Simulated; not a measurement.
O-17 NMR of the central transition in LiAlSiO₄

Cell: a structure deposited in the COD, its atoms then relaxed with PBE in this cell.

Space group R3:H (No. 146); a = 13.5320, c = 9.0440 Å, γ = 120.00°.

| site | Wyckoff | site symmetry | x | y | z |
| --- | --- | --- | --- | --- | --- |
| Li1 | 9b | 1 | 0.9832 | 0.1894 | 0.2494 |
| Li4 | 9b | 1 | 0.0206 | 0.8104 | 0.7523 |
| Al7 | 9b | 1 | 0.1368 | 0.4519 | 0.5842 |
| Al10 | 9b | 1 | 0.7916 | 0.9884 | 0.4175 |
| Si13 | 9b | 1 | 0.8629 | 0.5461 | 0.4168 |
| Si16 | 9b | 1 | 0.2086 | 0.0110 | 0.5834 |
| O19 | 9b | 1 | 0.9144 | 0.1233 | 0.4415 |
| O22 | 9b | 1 | 0.0977 | 0.8820 | 0.5673 |
| O25 | 9b | 1 | 0.9321 | 0.1325 | 0.7407 |
| O28 | 9b | 1 | 0.0675 | 0.8672 | 0.2435 |
| O31 | 9b | 1 | 0.2302 | 0.7792 | 0.7324 |
| O34 | 9b | 1 | 0.7620 | 0.2141 | 0.2778 |
| O37 | 9b | 1 | 0.0023 | 0.3250 | 0.5841 |
| O40 | 9b | 1 | 0.9883 | 0.6628 | 0.4164 |

One atom of each set is listed; the run and its k-mesh use a cell of 42 atoms with edges of 8.37, 8.37, 8.37 Å.

Computed with an electronic-structure code: DFT, r2SCAN, plane waves and PAW, scalar-relativistic, 500 eV cutoff, Γ-centred 4×4×4 k-points, Fermi–Dirac smearing 0.02 eV.

O-17 has I = 5/2 and Q = -25.58 mb (Pyykkö 2018); at 7.05 T its Larmor frequency is ν₀ = 40.7 MHz. Only the quadrupole interaction is simulated: positions count from each site's isotropic chemical shift, and J coupling is left out, as are shift anisotropy and dipolar coupling, which fast spinning averages.

Problem. Give C_Q, η, the quadrupolar product P_Q = |C_Q|(1 + η²/3)^½, the second-order isotropic shift and the breadth of the pattern (fast magic-angle spinning) for each O site.

Solution. 

```csv
site,first shell,C_Q (MHz),η,P_Q (MHz),δ_QIS (ppm),breadth (kHz)
O19,"1 Si at 1.63 Å, 1 Al at 1.76 Å, 1 Li at 1.96 Å",-4.01,0.47,4.15,-62.4,5.89
O22,"1 Si at 1.64 Å, 1 Al at 1.76 Å, 1 Li at 1.95 Å",-3.88,0.51,4.05,-59.4,5.61
O25,"1 Si at 1.65 Å, 1 Al at 1.78 Å, 1 Li at 2.01 Å; also 1 Li at 3.10 Å",-3.84,0.68,4.12,-61.6,5.77
O28,"1 Si at 1.65 Å, 1 Al at 1.77 Å, 1 Li at 1.95 Å; also 1 Li at 3.10 Å",-3.87,0.63,4.12,-61.4,5.77
O31,"1 Si at 1.64 Å, 1 Al at 1.76 Å, 1 Li at 2.00 Å; also 2 Li at 3.07–3.28 Å",-3.92,0.62,4.16,-62.7,5.90
O34,"1 Si at 1.64 Å, 1 Al at 1.77 Å, 1 Li at 2.00 Å; also 2 Li at 3.18–3.24 Å",-4.17,0.47,4.32,-67.6,6.39
O37,"1 Si at 1.64 Å, 1 Al at 1.77 Å, 1 Li at 1.94 Å",-3.96,0.66,4.24,-65.0,6.10
O40,"1 Si at 1.64 Å, 1 Al at 1.76 Å, 1 Li at 1.95 Å",-4.08,0.62,4.33,-67.8,6.39
```

δ_QIS = −(ν_Q²/30ν₀²)[I(I+1) − 3/4](1 + η²/3) × 10⁶ ppm with ν_Q = 3|C_Q|/[2I(2I−1)]; it falls as 1/B₀² in ppm, and the breadth as 1/B₀ in kHz.

At O19 and O34 V_zz points along its shortest bond, to Si (within 11°) in each case.

The largest force is 0.3 eV/Å, so the atoms aren't at the calculated equilibrium and relaxing them would move these values.

The run took 5.3 min of wall time (5.3 min of CPU time) and 2.2 GiB at its peak, on 1 thread of Arm Neoverse V2 (aarch64; 32 cores open to the job, memory cap 3.0 GiB, no GPU), a shared host with a load of 0.5 a core.
